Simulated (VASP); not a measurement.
# NaH3O2 (I4_1/amd) in VASP: single point with LDA

Aim: the single point of NaH3O2 with LDA.

Everything below comes from runs of VASP 6.6.1. Logs are shortened: lines on timing, memory, paths and dates and some standing lists are left out, and cuts for length are marked.

### 1 The structure

Symmetry: I4_1/amd, No. 141, tetragonal system. Conventional cell: a = 3.886 Å, b = 3.886 Å, c = 13.717 Å, α = 90.00°, β = 90.00°, γ = 90.00°. Na (site symmetry -4m2) has 12 H at 2.75 to 2.77 Å and 12 O at 2.96 to 3.02 Å as nearest neighbours. Around O (site symmetry 2mm) lie 3 H at 1.11 to 1.14 Å. H (site symmetry -4m2) is surrounded by 2 O at 1.11 Å. H (site symmetry 2/m) has 2 O at 1.14 Å as nearest neighbours.

The cell was built by a generator and needn't be a form met in nature.

### 2 Single point, LDA

INCAR reads:

```
SYSTEM = NaH3O2
PREC = Accurate ; ENCUT = 520
EDIFF = 1E-6 ; ISMEAR = -1
SIGMA = 0.1 ; LREAL = .False.
LASPH = .True. ; NELM = 100
ALGO = Fast ; ISIF = 2
LWAVE = .False. ; LCHARG = .False.
GGA = CA ; NBANDS = 34
```

KPOINTS reads:

```
regular mesh
0
Gamma
  7 7 7
  0 0 0
```

POSCAR reads:

```
NaH3O2
1.0
    0.0000000000      3.8856100000      0.0000000000
    3.8856100000      0.0000000000      0.0000000000
    1.9428050000      1.9428050000     -6.8584280000
Na O H
2 4 6
Direct
    0.8750000000      0.1250000000      0.7500000000
    0.1250000000      0.8750000000      0.2500000000
    0.7060000000      0.4560000000      0.0880000000
    0.4560000000      0.7060000000      0.5880000000
    0.2940000000      0.5440000000      0.9120000000
    0.5440000000      0.2940000000      0.4120000000
    0.6250000000      0.3750000000      0.2500000000
    0.3750000000      0.6250000000      0.7500000000
    0.5000000000      0.5000000000      0.0000000000
    0.5000000000      0.0000000000      0.5000000000
    0.0000000000      0.5000000000      0.0000000000
    0.5000000000      0.5000000000      0.5000000000
```

Potentials or basis: VASP PAW LDA potentials, release 64 (Na_pv, O, H).

Started as:

```console
> cat potpaw_LDA.64/Na_pv/POTCAR potpaw_LDA.64/O/POTCAR potpaw_LDA.64/H/POTCAR > POTCAR
> mpirun -np 1 vasp_std > vasp.out
```

OUTCAR:

```text
SYSTEM = NaH3O2
   PREC = Accurate
   ENCUT = 520
   EDIFF = 1E-6
   ISMEAR = -1
   LREAL = .False.
   LASPH = .True.
   NELM = 100
   ISIF = 2
   GGA = CA

 ion  position               nearest neighbor table
   1  0.875  0.125  0.750-
   2  0.125  0.875  0.250-
   3  0.706  0.456  0.088-   7 1.11  11 1.14   9 1.14
   4  0.456  0.706  0.588-   8 1.11  10 1.14  12 1.14
   5  0.294  0.544  0.912-   8 1.11  11 1.14   9 1.14
   6  0.544  0.294  0.412-   7 1.11  10 1.14  12 1.14
   7  0.625  0.375  0.250-   3 1.11   6 1.11
   8  0.375  0.625  0.750-   4 1.11   5 1.11
   9  0.500  0.500  0.000-   3 1.14   5 1.14
  10  0.500  0.000  0.500-   4 1.14   6 1.14
  11  0.000  0.500  0.000-   3 1.14   5 1.14
  12  0.500  0.500  0.500-   4 1.14   6 1.14

  LATTYP: Found a body centered tetragonal cell.
 ALAT       =     3.8856100000
 C/A-ratio  =     3.5301679788

  Lattice vectors:

 A1 = (  -1.9428050000,   1.9428050000,   6.8584280000)
 A2 = (   1.9428050000,  -1.9428050000,   6.8584280000)
 A3 = (   1.9428050000,   1.9428050000,  -6.8584280000)

Analysis of symmetry for initial positions (statically):
=====================================================================
 Subroutine PRICEL returns:
 Original cell was already a primitive cell.

 Routine SETGRP: Setting up the symmetry group for a
 body centered tetragonal supercell.

 Subroutine GETGRP returns: Found 16 space group operations
 (whereof  4 operations were pure point group operations)
 out of a pool of 16 trial point group operations.

The static configuration has the point symmetry C_2h.
 The point group associated with its full space group is D_4h.

Analysis of symmetry for dynamics (positions and initial velocities):
=====================================================================
 Subroutine PRICEL returns:
 Original cell was already a primitive cell.

 Routine SETGRP: Setting up the symmetry group for a
 body centered tetragonal supercell.

 Subroutine GETGRP returns: Found 16 space group operations
 (whereof  4 operations were pure point group operations)
 out of a pool of 16 trial point group operations.

The dynamic configuration has the point symmetry C_2h.
 The point group associated with its full space group is D_4h.

 Subroutine INISYM returns: Found 16 space group operations
 (whereof  4 operations are pure point group operations),
 and found     1 'primitive' translations

----------------------------------------------------------------------------------------

                                     Primitive cell

  volume of cell :     103.5483

  direct lattice vectors                    reciprocal lattice vectors
     0.000000000  3.885610000  0.000000000     0.000000000  0.257359848  0.072903003
     3.885610000  0.000000000  0.000000000     0.257359848  0.000000000  0.072903003
     1.942805000  1.942805000 -6.858428000     0.000000000  0.000000000 -0.145806007

  length of vectors
     3.885610000  3.885610000  7.388302726     0.267486335  0.267486335  0.145806007

  position of ions in fractional coordinates (direct lattice)
     0.875000000  0.125000000  0.750000000
     0.125000000  0.875000000  0.250000000
     0.706000000  0.456000000  0.088000000
     0.456000000  0.706000000  0.588000000
     0.294000000  0.544000000  0.912000000
     0.544000000  0.294000000  0.412000000
     0.625000000  0.375000000  0.250000000
     0.375000000  0.625000000  0.750000000
     0.500000000  0.500000000  0.000000000
     0.500000000  0.000000000  0.500000000
     0.000000000  0.500000000  0.000000000
     0.500000000  0.500000000  0.500000000

  ion indices of the primitive-cell ions
   primitive index   ion index
                 1           1
                 2           2
                 3           3
                 4           4
                 5           5
                 6           6
                 7           7
                 8           8
                 9           9
                10          10
                11          11
                12          12

----------------------------------------------------------------------------------------

 KPOINTS: regular mesh

Automatic generation of k-mesh.
 Grid dimensions read from file:
 generate k-points for:    7    7    7

 Generating k-lattice:

  Cartesian coordinates                     Fractional coordinates (reciprocal lattice)
     0.000000000  0.036765693  0.010414715     0.142857143  0.000000000  0.000000000
     0.036765693  0.000000000  0.010414715     0.000000000  0.142857143  0.000000000
     0.000000000  0.000000000 -0.020829430     0.000000000  0.000000000  0.142857143

  Length of vectors
     0.038212334  0.038212334  0.020829430

  Shift w.r.t. Gamma in fractional coordinates (k-lattice)
     0.000000000  0.000000000  0.000000000

 Subroutine IBZKPT returns following result:
 ===========================================

 Found     40 irreducible k-points:

 Following reciprocal coordinates:
            Coordinates               Weight
  0.000000  0.000000  0.000000      1.000000
  0.142857  0.000000 -0.000000      8.000000
  0.285714  0.000000 -0.000000      8.000000
  0.428571  0.000000 -0.000000      8.000000
  0.142857  0.142857 -0.000000      8.000000
  0.285714  0.142857 -0.000000     16.000000
[... 16 lines left out ...]
  0.285714  0.285714  0.142857      8.000000
  0.428571  0.285714  0.142857     16.000000
 [... further k-points ...]
   k-points           NKPTS =     40   k-points in BZ     NKDIM =     40   number of bands    NBANDS=     34
   number of dos      NEDOS =    301   number of ions     NIONS =     12
   total plane-waves  NPLWV =  50400
   dimension x,y,z NGX =    30 NGY =   30 NGZ =   56
   dimension x,y,z NGXF=    60 NGYF=   60 NGZF=  112
   ions per type =               2   4   6
   NGX,Y,Z   is equivalent  to a cutoff of  12.84, 12.84, 12.60 a.u.
   NGXF,Y,Z  is equivalent  to a cutoff of  25.67, 25.67, 25.20 a.u.
 SYSTEM =  NaH3O2
   PREC   = accura    normal or accurate (medium, high low for compatibility)
   ISTART =      0    job   : 0-new  1-cont  2-samecut
   ICHARG =      2    charge: 1-file 2-atom 10-const
   ISPIN  =      1    spin polarized calculation?
   LNONCOLLINEAR =      F non collinear calculations
   LSORBIT =      F    spin-orbit coupling
   LASPH  =      T    aspherical Exc in radial PAW
   ENCUT  =  520.0 eV  38.22 Ry    6.18 a.u.   7.22  7.22 13.74*2*pi/ulx,y,z
   NELM   =    100;   NELMIN=  2; NELMDL= -5     # of ELM steps
   EDIFF  = 0.1E-05   stopping-criterion for ELM
   LREAL  =      F    real-space projection
   EDIFFG = 0.1E-04   stopping-criterion for IOM
   NSW    =      0    number of steps for IOM
   IBRION =     -1    ionic relax: 0-MD 1-quasi-New 2-CG
   NFREE  =      0    steps in history (QN), initial steepest desc. (CG)
   ISIF   =      2    stress and relaxation
   ISYM   =      2    0-nonsym 1-usesym 2-fastsym
   POTIM  = 0.5000    time-step for ionic-motion
   TEBEG  =    0.0;   TEEND  =   0.0 temperature during run
   PSTRESS=    0.0 pullay stress
   NELECT =      44.0000    total number of electrons
   NUPDOWN=      -1.0000    fix difference up-down
   EMIN   =  10.00;   EMAX   =-10.00  energy-range for DOS
   EFERMI =   0.00;   METHOD = LEGACY
   ISMEAR =    -1;   SIGMA  =   0.10  broadening in eV -4-tet -1-fermi 0-gaus
   EFERMI_NEDOS =   21; number of points for ismear=-14 and -15
   IALGO  =     68    algorithm
   IMIX   =      4    mixing-type and parameters
     AMIX     =   0.40;   BMIX     =  1.00
     AMIX_MAG =   1.60;   BMIX_MAG =  1.00
  volume/ion in A,a.u.               =       8.63        58.23
  Fermi-wavevector in a.u.,A,eV,Ry     =   1.230773  2.325824 20.610144  1.514803
  Thomas-Fermi vector in A             =   2.365609
   LORBIT       =      0    0 simple, 1 ext, 2 COOP (PROOUT), +10 PAW based schemes
   GGA     = CA    functional components
   LHFCALC =     F    Hartree Fock is set to
   AEXX    =    0.0000 exact exchange contribution
   IVDW    =     0    specifies the selected vdW correction
   LEPSILON=     F    determine dielectric tensor
   LRPA    =     F    only Hartree local field effects (RPA)
 non-spin polarized calculation
 RMM-DIIS sequential band-by-band and
  energy-cutoff  :      520.00
  volume of cell :      103.55
 maximum number of plane-waves:      2807
 NGX is ok and might be reduce to    30
   NGX = 15   NGY = 15   NGZ = 27

 number of electron      44.0000014 magnetization

 Free energy of the ion-electron system (eV)
  ---------------------------------------------------
  ext. energy  EPLUGINS =         0.00000000
  ---------------------------------------------------
  free energy    TOTEN  =       -59.13954075 eV

  energy without entropy =      -59.13953849  energy(sigma->0) =      -59.13953962

 E-fermi :   1.4286     XC(G=0):  -9.1253

 val. band max:        0.1040621097   @ k =  -0.4286   0.4286   0.0000
 cond. band min:       2.3734373325   @ k =   0.0000   0.0000   0.0000
 fundamental gap:      2.2693752228
 Fermi energy:         1.4286022553

 k-point     1 :       0.0000    0.0000    0.0000
  band No.  band energies     occupation
      1     -23.2381      2.00000
      2     -23.2236      2.00000
      3     -23.2236      2.00000
      4     -23.2228      2.00000
      5     -23.2228      2.00000
      6     -23.2168      2.00000
[... 26 lines left out ...]
     33      12.8863      0.00000
     34      12.9943      0.00000

 k-point     2 :       0.1429    0.0000   -0.0000
  band No.  band energies     occupation
      1     -23.2364      2.00000
      2     -23.2276      2.00000
      3     -23.2264      2.00000
      4     -23.2235      2.00000
      5     -23.2224      2.00000
      6     -23.2170      2.00000
[... 806 lines left out ...]
 k-point    24 :       0.4286    0.2857    0.1429
  band No.  band energies     occupation
      1     -23.2400      2.00000
      2     -23.2362      2.00000
      3     -23.2311      2.00000
      4     -23.2301      2.00000
      5     -23.2244      2.00000
      6     -23.2191      2.00000
[... 26 lines left out ...]
     33      13.1784      0.00000
     34      13.8045      0.00000

 [... further k-points ...]

------------------------ aborting loop because EDIFF is reached ----------------------------------------

  FORCE on cell =-STRESS in cart. coord.  units (eV):
  Direction    XX          YY          ZZ          XY          YZ          ZX
  --------------------------------------------------------------------------------------
  -------------------------------------------------------------------------------------
  Total        3.0028077      3.0028077     16.8226322      0.0000000      0.0000000     -0.0000000
  in kB       46.4617013     46.4617013    260.2924261      0.0000000      0.0000000     -0.0000000
  external PRESSURE =     117.7386095 kB  Pullay stress =       0.0000000 kB

 VOLUME and BASIS-vectors are now :
 -----------------------------------------------------------------------------
  energy-cutoff  :      520.00
  volume of cell :      103.55
      direct lattice vectors                 reciprocal lattice vectors
     0.000000000  3.885610000  0.000000000     0.000000000  0.257359848  0.072903003
     3.885610000  0.000000000  0.000000000     0.257359848  0.000000000  0.072903003
     1.942805000  1.942805000 -6.858428000     0.000000000  0.000000000 -0.145806007

 POSITION                                       TOTAL-FORCE (eV/Angst)
 -----------------------------------------------------------------------------------
      1.94280      4.85701     -5.14382        -0.000000      0.000000     -0.000000
      3.88561      0.97140     -1.71461        -0.000000      0.000000      0.000000
      1.94281      2.91421     -0.60354        -0.000000     -0.000000      1.082970
      3.88561      2.91421     -4.03276        -0.000000     -0.000000      1.082970
      3.88561      2.91421     -6.25489         0.000000      0.000000     -1.082970
      1.94280      2.91421     -2.82567         0.000000      0.000000     -1.082970
      1.94280      2.91421     -1.71461         0.000000      0.000000      0.000000
      3.88561      2.91421     -5.14382         0.000000     -0.000000     -0.000000
      1.94280      1.94280      0.00000         0.000000     -0.000000      0.000000
      0.97140      2.91421     -3.42921         0.000000     -0.000000      0.000000
      1.94280      0.00000      0.00000         0.000000     -0.000000      0.000000
      2.91421      2.91421     -3.42921         0.000000     -0.000000      0.000000
 -----------------------------------------------------------------------------------
    total drift:                                0.000000      0.000000     -0.000000

  FREE ENERGIE OF THE ION-ELECTRON SYSTEM (eV)
  ---------------------------------------------------
  free  energy   TOTEN  =       -59.1395407454 eV

  energy  without entropy=      -59.1395384870  energy(sigma->0) =      -59.13953962
```

It took 76 s on 1 thread of Intel Xeon 6975P-C (Granite Rapids), shared host; peak memory 0.24 GiB.

What came out:

| Property | Result |
| --- | --- |
| Free energy | -59.1395 eV |
| Pressure | 11.8 GPa |
| Largest force | 1.083 eV/Å |
| Band gap on the k mesh | 2.27 eV, indirect (least direct gap 2.81 eV) |

Forces in eV/Å, atoms in the order of the input:
```
Na   0.000  0.000  0.000
Na   0.000  0.000  0.000
O    0.000  0.000  1.083
O    0.000  0.000  1.083
O    0.000  0.000 -1.083
O    0.000  0.000 -1.083
H    0.000  0.000  0.000
H    0.000  0.000  0.000
H    0.000  0.000  0.000
H    0.000  0.000  0.000
H    0.000  0.000  0.000
H    0.000  0.000  0.000
```

Stress tensor (GPa, compression positive):
```
 4.65  0.00  0.00
 0.00  4.65  0.00
 0.00  0.00 26.03
```

Levels at points of the mesh, in eV from the valence-band top:
| k point | band 20 | band 21 | band 22 | band 23 | band 24 | band 25 |
| --- | --- | --- | --- | --- | --- | --- |
| (0.00, 0.00, 0.00) | -0.70 | -0.60 | -0.60 | 2.27 | 4.90 | 5.43 |

Caveat: an odd mesh through Γ misses points on the zone boundary, where band edges often lie; forces of over 1 eV/Å show positions far from the minimum, so gaps and moduli don't describe the material at rest.
